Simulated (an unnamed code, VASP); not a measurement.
## Two plane-wave programs on C

INCAR

```
ALGO = Normal
EDIFF = 1E-6
EDIFFG = -0.01
ENCUT = 600
GGA = PE
IBRION = 2
ISIF = 3
ISMEAR = -1
IVDW = 12
LASPH = T
LCHARG = F
LREAL = F
LWAVE = F
NELM = 80
NSW = 60
PREC = Accurate
SIGMA = 0.05
```

Contents of KPOINTS:

```
k-points
0
Gamma
  6 6 20
```

The input POSCAR:

```
C
1.0
    4.2551700000      0.0000000000      0.0000000000
    0.0000000000      4.2551700000      0.0000000000
    0.0000000000      0.0000000000      1.2822900000
C
1
Direct
    0.5000000000      0.5000000000      0.5000000000
```

Contents of input.yaml:

```yaml
crystal:
  lattice:
    - [4.25517, 0.0, 0.0]
    - [0.0, 4.25517, 0.0]
    - [0.0, 0.0, 1.28229]
  atoms:
    - { symbol: C, position: [0.5, 0.5, 0.5] }
hamiltonian:
  xc: pbe
  pseudopotentials: { kind: paw }
  dispersion: d3bj
kpoints:
  mp_grid: { grid: [6, 6, 20] }
scf:
  occupations: { method: fermi_dirac, width: 0.05 }
output:
  forces: true
  stress: true
  eigenvalues: true
relax:
  f_tol: 0.01
  max_steps: 40
  cell: { stress_tol: 0.05 }
```

The cell was built by a generator and needn't be a form met in nature.

Alike in both runs: task relaxation of cell and atoms; functional PBE; dispersion D3(BJ); k mesh 6 × 6 × 20; occupations fermi-dirac, width 0.05 eV; no spin polarisation.

|  | VASP | unnamed code |
| --- | --- | --- |
| version | VASP 6.6.1 | unnamed code |
| potentials or method | VASP PAW PBE potentials, release 64 (C) | unnamed-code PAW |
| plane-wave cutoff (eV) | 600 | 420 |
| valence electrons in the cell | 4 | 4 |

|  | VASP | unnamed code | unnamed code less VASP |
| --- | --- | --- | --- |
| gap on the k mesh at the Fermi level, each at its own relaxed structure (eV) | none | none | - |
| relaxed volume (Å³/atom) | 13.69 | 13.75 | +0.058 |
| relaxed cell length with the largest relative difference (Å) | 3.269 | 3.275 | +0.0059 |
| energy change over the relaxation (meV/atom) | -80 | -72 | +7.7 |

A gap of «none» marks a metal or a gap that the smearing closes.

Caveats: the volume moved by over 15 %; pairwise dispersion overbinds metals, which lowers pressure and volume; the plane-wave basis is chosen anew once the cell has moved, so the energies of steps on either side of that aren't comparable (unnamed code); the pressure holds a Pulay correction of +0.4 GPa for the finite cutoff (unnamed code).

Run times:

- unnamed code: 11 s of wall time on 2 threads of an Arm Neoverse V1, started by `dft run input.yaml --threads 2 --pin off --max-ram 5632MiB --backend cpu --events-out ev --progress --plain --runs-dir out`.

Each run was timed once on a host shared with other jobs, which can slow it. The unnamed code's time covers its whole relaxation, of 15 steps. The unnamed code was a development build.
